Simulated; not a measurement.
input.yaml

```yaml
crystal:
  lattice:
    - [3.6105280328, 0.0, 0.0]
    - [-1.8052640164, 3.1268089975, 0.0]
    - [0.0, 0.0, 2.2047489295]
  atoms:
    - { symbol: Be, position: [1.0, 1.0, 1.0] }
    - { symbol: Be, position: [0.3333333333, 0.6666666667, 0.5] }
    - { symbol: Be, position: [0.6666666667, 0.3333333333, 0.5] }
hamiltonian:
  xc: lda
  pseudopotentials:
    kind: paw
    paw:
      Be: "pseudopotentials/Be.paw"
basis:
  ecutwfc: 420
  fft_grid_basis: typed
kpoints:
  mp_grid: { grid: [12, 12, 16], shift: [0, 0, 0] }
magnetization:
  spin_polarized: false
scf:
  occupations: { method: fermi_dirac, width: 0.1 }
  lower_state_search: "off"
output:
  stress: true
```

and its output:

```
Warning: the record states the generating functional pbe (its physics header spells it `PBE`), which answers neither for hamiltonian.xc's functional nor for the lda family's — results may be inconsistent (PPs are generated against a specific XC)
Engine: dft, x86_64-unknown-linux-gnu
Pseudopotentials: kind: paw
Pseudopotential: Be, paw, valence charge 2, recommended cutoff 420 eV (normal) 
Functional definition: SPW92
  exchange = slater_x
  correlation = pw_c
Crystal: 3 atoms, lattice volume = 24.890 Å³
Basis set: ecut = 420 eV, 499 PW (Γ)
Bands: 7, of which v1, the nominal top of the filled ones, is band 3 counted from 1 (2 counted from 0)
Symmetry: 24 space group operations
Space group: P6/mmm (ITA 191), of the structure as read, at distance tolerance 2.9e-5 Å
k-points: 171 of 2304
Non-local potential: Be, projectors of the file, l = 0: 2, l = 1: 2, l = 2: 1
PAW form: soft (Blöchl's): semilocal exchange-correlation on the pseudo side does not see the compensation charge
PAW frozen core: Be, regenerated for the run's functional, and the local potential with it (the file was generated under x = pbe(κ = 0.804, μ = 0.2195149727645171), c = pbe(β = 0.06672455060314922))
PAW one-centre angular grid: Be, 110 points (default); XC on 64 Gauss nodes
Initial density: superposition of atomic densities (neutral atoms: chi_scale 0, normalization atom), corrected by the library's trained network
Initial wavefunctions: pseudopotential atomic-orbital guess
Functional: x = slater, c = lda
SCF iter   1: F=—  HF=-264.079955 eV  |F-HF|=—  |Δ(HF+E_count)|=         —  Δρ=2.71e-3  dr2=1.30e-3  ethr=1.77e-3  ⟨swp⟩=5.3  Hψ=9515  notcnv=0
SCF iter   2: F=—  HF=-264.079604 eV  |F-HF|=—  |Δ(HF+E_count)|=   3.51e-4  Δρ=1.66e-3  dr2=4.98e-4  ethr=2.16e-5  ⟨swp⟩=1.0  Hψ=2567  notcnv=0
SCF iter   3: F=—  HF=-264.079440 eV  |F-HF|=—  |Δ(HF+E_count)|=   1.65e-4  Δρ=7.80e-5  dr2=2.27e-6  ethr=8.31e-6  ⟨swp⟩=1.0  Hψ=1194  notcnv=0
SCF iter   4: F=—  HF=-264.079438 eV  |F-HF|=—  |Δ(HF+E_count)|=   1.69e-6  Δρ=3.05e-5  dr2=3.94e-7  ethr=3.78e-8  ⟨swp⟩=2.1  Hψ=1689  notcnv=0
iter 5 did not close the SCF: its close was put off for the readings that it lacked (scf_convergence_deferred on its scf_iter line)
SCF iter   5: F=-264.079438 eV  HF=-264.079438 eV  |F-HF|=1.19e-8  |Δ(HF+E_count)|=   2.00e-7  Δρ=6.29e-6  dr2=1.58e-8  ethr=6.57e-9  ⟨swp⟩=2.1  Hψ=1632  notcnv=0
SCF iter   6: F=-264.079438 eV  HF=-264.079438 eV  |F-HF|=8.70e-11  |Δ(HF+E_count)|=   6.74e-9  Δρ=7.05e-7  dr2=1.50e-10  ethr=2.63e-10  ⟨swp⟩=1.4  Hψ=3468  notcnv=0
SCF 1 converged in 6 iterations: F = -264.079438 eV  dr2 = 1.50e-10
SCF converged after 6 iterations
Free energy (F): -264.079438 eV
Harris-Foulkes:  -264.079438 eV  (|F-HF|=8.70e-11)
Internal energy: -264.060608 eV  (E = F + TS)
E sigma→0 (E₀):  -264.070023 eV
Entropy (-TS):   -0.018830 eV (-6.277 meV/atom)
Fermi energy:    8.134074 eV
--- Per-component energies (eV) ---
  E_band       = 16.138159
  E_kinetic    = 61.996284
  E_local      = 6.784848  (includes V_loc(G=0)·N_el)
  E_nonlocal   = 13.712561
  E_hartree    = 0.078702
  E_xc         = -58.393050
  E_vxc        = -61.932346  (∫ρ·V_xc dr)
  E_paw        = -165.270249  (= ΣΔE_a)
  E_vpaw       = -4.580588  (= ΣTr[D̂ρ^β])
  E_aug_tail   = -0.000002  (compensation charges beyond the density's cutoff)
  E_ewald      = -123.060564
  E_core_change = 0.090861  (= ΣΔE_core)
  E_smearing   = -0.018830  (= −TS)
  E_closure    = 0.000000  (closes the sum)
  Σ components = -264.079438   (vs F -264.079438, Δ=0.00e0)
--- Stress (GPa, compression-positive) ---
       -9.300742       0.000000       0.000000
       -0.000000      -9.300742       0.000000
        0.000000       0.000000      -6.461554
  P = ⅓ Tr σ = -8.3543 GPa (-83.543 kbar)
```

The run behind this (3 atoms in its input) needed 1.4 s (wall time) on 2 threads of Intel Xeon Platinum 8259CL (Skylake/Cascade Lake). The host was shared, so the time is rough. The program was a development build.
